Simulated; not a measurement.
Computed with DFT PBE, scalar-relativistic, plane waves, PAW. Cutoff 420 eV, Γ-centred meshes of about 0.25 Å⁻¹ or finer for metals and 0.3 Å⁻¹ for insulators (2π included), Gaussian smearing. No spin polarisation.

Relaxed structures of Si2N, with energies over the first row. Coordination counts N atoms around Si (those within 1.25 times the shortest such distance or 1.15 times the sum of covalent radii; the shortest distance is added where it is long for a bond; a slash parts the counts of unlike sites).

```csv
#,form,sites,V (Å³/atom),coordination,ΔE (meV/atom)
1,Pnma,"Si 4c, 4c; N 4c",14.0,Si 1/2,0
2,R-3m,"Si 6c, 6c; N 6c",14.3,Si 3/3 from 3.4 Å,18
```

A further structure, relaxed alike:

```xyz
6
Lattice="2.8714 0.0000 0.0000 -1.4357 2.4867 0.0000 0.0000 0.0000 11.7847" Properties=species:S:1:pos:R:3 pbc="T T T"
Si    0.0000    1.6578    3.4301
Si    0.0000    1.6578    1.0204
Si    1.4357    0.8289    8.3545
Si    1.4357    0.8289   10.7643
N     1.4357    0.8289    3.9997
N     0.0000    1.6578    7.7850
```

**Question.** Where does it fall in the ranking, and at what energy?

**Answer.** It is the highest, 40 meV/atom above row 1, with space group P-3m1 (No. 164) and 14.0 Å³/atom. Counting N atoms around Si, this cell has Si 3/3 from 3.4 Å and row 1 has Si 1/2. This cell holds Si–Si pairs (shortest 2.41 Å); row 1 holds Si–Si nets (shortest 2.41 Å). Si on its first site is surrounded by 3 N at 1.75 Å and 1 Si at 2.41 Å; Si on its second site is surrounded by 1 Si at 2.41 Å, 3 Si at 2.63 Å and 6 Si at 2.87 Å; N has 3 Si at 1.75 Å.

The k mesh leaves some 4 meV/atom of noise in the energy of each metallic cell. Weakly bound directions are ill-defined at this level, which has no dispersion term (R-3m, P-3m1), and this can change margins and order among such cells. Trial moments fell under 0.15 μB along the way in Pnma, R-3m and P-3m1; another start might hold them. With atoms moved at random, the further cell went lower on a coarse mesh, which no converged run confirmed. With atoms moved at random, row 1 came back. Row 2 had no clear such test and can be a saddle point.

Wall-clock times, where recorded: PBE single point (6 runs, 6 to 12 atoms), 2.5 to 15 s each on one thread; PBE cell relaxation (3 runs, 6 to 12 atoms), 16 to 75 s each on one thread; PBE phonon run, 3.7 min on 3 threads. They ran on AMD EPYC 9R45 (Zen 5). Launch command of the longest: `dft run input.yaml --threads 3 --pin off --max-ram 7680MiB --backend cpu --events-out ev --progress --plain --runs-dir out`. Each time covers all that its run computed. The hosts were shared with other jobs. The program was a development build.
